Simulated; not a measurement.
The calculation used DFT PBE, scalar-relativistic, plane waves, PAW. All cells share a 420 eV cutoff and Γ-centred k meshes spaced about 0.3 Å⁻¹ or finer (0.25 for metals, 2π included). No spin polarisation.

Structures of InGaSe, relaxed with PBE:

A.

```cif
data_structure
_symmetry_space_group_name_H-M 'P4/nmm:1'
_symmetry_Int_Tables_number 129
_cell_length_a 4.2028
_cell_length_b 4.2028
_cell_length_c 8.5872
_cell_angle_alpha 90.000
_cell_angle_beta 90.000
_cell_angle_gamma 90.000
_cell_volume 151.68
loop_
_atom_site_label
_atom_site_type_symbol
_atom_site_symmetry_multiplicity
_atom_site_Wyckoff_symbol
_atom_site_fract_x
_atom_site_fract_y
_atom_site_fract_z
_atom_site_occupancy
In1 In 2 c 0.50000 0.00000 0.32492 1
Ga1 Ga 2 c 0.00000 0.50000 0.01802 1
Se1 Se 2 c 0.00000 0.50000 0.32146 1
```

B.

```cif
data_structure
_symmetry_space_group_name_H-M 'P3m1'
_symmetry_Int_Tables_number 156
_cell_length_a 4.0541
_cell_length_b 4.0541
_cell_length_c 5.3569
_cell_angle_alpha 90.000
_cell_angle_beta 90.000
_cell_angle_gamma 120.000
_cell_volume 76.25
loop_
_atom_site_label
_atom_site_type_symbol
_atom_site_symmetry_multiplicity
_atom_site_Wyckoff_symbol
_atom_site_fract_x
_atom_site_fract_y
_atom_site_fract_z
_atom_site_occupancy
In1 In 1 b 0.33333 0.66667 0.33963 1
Ga1 Ga 1 c 0.66667 0.33333 0.71284 1
Se1 Se 1 a 0.00000 0.00000 0.98752 1
```

C.

```cif
data_structure
_symmetry_space_group_name_H-M 'P6_3mc'
_symmetry_Int_Tables_number 186
_cell_length_a 3.9687
_cell_length_b 3.9687
_cell_length_c 11.1721
_cell_angle_alpha 90.000
_cell_angle_beta 90.000
_cell_angle_gamma 120.000
_cell_volume 152.39
loop_
_atom_site_label
_atom_site_type_symbol
_atom_site_symmetry_multiplicity
_atom_site_Wyckoff_symbol
_atom_site_fract_x
_atom_site_fract_y
_atom_site_fract_z
_atom_site_occupancy
In1 In 2 a 0.00000 0.00000 0.76119 1
Ga1 Ga 2 b 0.66667 0.33333 0.57305 1
Se1 Se 2 b 0.66667 0.33333 0.94077 1
```

With PBE the energies per atom relative to A are: B −58 meV, C −47 meV.

Task: What do the differences become with r2SCAN (500 eV) at these PBE geometries?

Result: The order stays B < C < A.

```tsv
cell	group	coarse PBE screen (meV/atom, to 10)	PBE, fine mesh (meV/atom)	r2SCAN at the PBE cell (meV/atom)	r2SCAN pressure (GPa)	gap PBE (eV)	gap r2SCAN (eV)
A	P4/nmm	0	0	0	-1.9	0.00	0.00
B	P3m1	-50	-58	-51	-1.6	0.00	0.00
C	P6_3mc	-60	-47	-37	-1.5	0.00	0.00
```

Energies count from A, gaps are read on the mesh, and pressure is positive in compression.

For metals, differences of a few meV/atom aren't resolved. With atoms moved at random, B and C came back. A had no clear such test and can be a saddle point.

Wall time of the runs, where recorded: r2SCAN single point (3 runs, 3 to 6 atoms), 23 to 39 s each on one thread; PBE cell relaxation (3 runs, 3 to 6 atoms), 1.8 to 3.3 min each on one thread; PBE phonon run, 2.6 min on 3 threads. They ran on Intel Xeon 6975P-C (Granite Rapids). Launch command of the longest: `dft run input.yaml --threads 1 --pin off --max-ram 2560MiB --backend cpu --events-out ev --progress --plain --runs-dir out`. This isn't a like-for-like benchmark. The hosts were shared, so the times are rough. The program was a development build.
